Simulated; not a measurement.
Computed with DFT PBE, scalar-relativistic, plane waves, PAW. Settings: cutoff 420 eV, Γ-centred meshes spaced at most about 0.3 Å⁻¹, and about 0.25 Å⁻¹ or finer for metals (2π included), Gaussian smearing. No spin polarisation in the final relaxations.

Temperature and zero-point effects are left out. All come from trial cells, and lower structures may exist.

Problem. Order these relaxed structures of La₂Hf₂O by energy, lowest first, with the energy over the lowest of them.
A. Space group Cmmm (No. 65), orthorhombic, a = 4.866 Å, b = 12.072 Å, c = 4.935 Å. La has 6 Hf at 3.35–3.47 Å, 3 La at 3.47–3.56 Å and 4 O at 3.90 Å; around Hf lie 1 O at 1.99 Å, 2 Hf at 3.18 Å and 6 La at 3.35–3.47 Å; O has 2 Hf at 1.99 Å and 8 La at 3.90 Å.
B. Space group I4/mmm (No. 139), tetragonal, a = 4.623 Å, c = 13.214 Å. Around La lie 2 O at 2.31 Å, 4 La at 3.27 Å and 2 Hf at 3.30 Å; around Hf lie 4 Hf at 3.27 Å and 2 La at 3.30 Å; around O lie 4 La at 2.31 Å.
C. Space group P4/mmm (No. 123), tetragonal, a = 4.542 Å, c = 5.415 Å. La on its first site is surrounded by 4 La at 3.21 Å, 8 Hf at 3.53 Å, 8 O at 4.20 Å and 4 La at 4.54 Å; around La on its second site lie 2 O at 2.71 Å, 4 La at 3.21 Å, 8 Hf at 3.53 Å and 4 La at 4.54 Å; Hf has 2 O at 2.27 Å, 4 Hf at 3.21 Å and 8 La at 3.53 Å; O has 4 Hf at 2.27 Å and 2 La at 2.71 Å.

Solution. C (0 meV/atom), A (311 meV/atom), B (805 meV/atom). Forms: C P4/mmm; A Cmmm; B I4/mmm. Counting Hf or La atoms around O (for each partner element, those within 1.25 times its shortest distance or 1.15 times the sum of covalent radii, where it is the nearest in units of that sum or under 1.3): C has O 6; A has O 2; B has O 4.

Spin–orbit coupling, which can matter for Hf, is left out. A magnetic state wasn't ruled out in cells without spin, among them I4/mmm. Cells relaxed within their symmetry can be saddle points. Some types were kept out of the candidates beforehand, so the set may lack a known form.

Timing: 3 of the runs behind this (PBE cell relaxation; inputs of 5 atoms) took 81 s to 3.4 min of wall time each, on one thread of Intel Xeon at 2.6 GHz (Ice Lake). Launch command: `dft run input.yaml --threads 1 --pin off --max-ram 2560MiB --backend cpu --events-out ev --progress --plain --runs-dir out`. The hosts were shared, so the times are rough. The program was a development build.
